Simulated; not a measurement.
Li3ClO (antiperovskite) was relaxed with 4 functionals in a plane-wave code, cell and atoms free, the symmetry of the start kept (meshes: PBE 6×6×6, r2SCAN 6×6×6, PBEsol 6×6×6, LDA 6×6×6). The structure was generated, not taken from experiment, and needn't be the ground state; spin polarisation is off.

The PBEsol result:
```cif
data_structure
_symmetry_space_group_name_H-M 'Pm-3m'
_symmetry_Int_Tables_number 221
_cell_length_a 3.8402
_cell_length_b 3.8402
_cell_length_c 3.8402
_cell_angle_alpha 90.000
_cell_angle_beta 90.000
_cell_angle_gamma 90.000
_cell_volume 56.63
loop_
_atom_site_label
_atom_site_type_symbol
_atom_site_symmetry_multiplicity
_atom_site_Wyckoff_symbol
_atom_site_fract_x
_atom_site_fract_y
_atom_site_fract_z
_atom_site_occupancy
Cl1 Cl 1 a 0.00000 0.00000 0.00000 1
O1 O 1 b 0.50000 0.50000 0.50000 1
Li1 Li 3 c 0.50000 0.50000 0.00000 1
```

It is cubic, Pm-3m (No. 221); conventional cell a = 3.840 Å, 11.33 Å³ an atom. Cl has 12 Li at 2.72 Å; O has 6 Li at 1.92 Å; Li has 2 O at 1.92 Å and 4 Cl at 2.72 Å.

**Question.** Order the functionals by the relaxed volume, smallest first.
A. PBE
B. r2SCAN
C. LDA
D. PBEsol

**Answer.** C (10.72 Å³/atom), D (11.33 Å³/atom), B (11.40 Å³/atom), A (11.73 Å³/atom).

**Question.** What lattice does LDA give?

**Answer.** a = 3.770 Å; the volume differs by -5.4 % from PBEsol's. Cl is surrounded by 12 Li at 2.67 Å; O is surrounded by 6 Li at 1.89 Å; Li is surrounded by 2 O at 1.89 Å and 4 Cl at 2.67 Å.

**Question.** How does the cell change with PBE?

**Answer.** a = 3.885 Å; the volume differs by +3.6 % from PBEsol's. Around Cl lie 12 Li at 2.75 Å; around O lie 6 Li at 1.94 Å; around Li lie 2 O at 1.94 Å and 4 Cl at 2.75 Å.

**Question.** Held at the r2SCAN cell, what mean stress do LDA and PBE find, and does its sign point to their own minimum?

**Answer.** Yes. LDA -3.44 GPa, and its relaxed volume is -6.0 % from r2SCAN's; PBE +1.59 GPa, and its relaxed volume is +2.9 % from r2SCAN's. Compression counts positive, so a positive stress asks for a larger cell.

Wall times with 5 atoms in the input: LDA single point, 0.65 s; PBE band structure, 0.91 s; PBEsol relaxation, 2.1 s; LDA relaxation, 3.3 s; PBE relaxation, 4.2 s; r2SCAN relaxation, 4.4 s. They ran on 4 threads of Intel Xeon Platinum 8259CL (Skylake/Cascade Lake). Launch command: `dft run input.yaml --threads 4 --pin off --max-ram 7372MiB --backend cpu --events-out ev --progress --plain --runs-dir out`. This isn't a like-for-like benchmark. The hosts were shared with other jobs. The program was a development build.
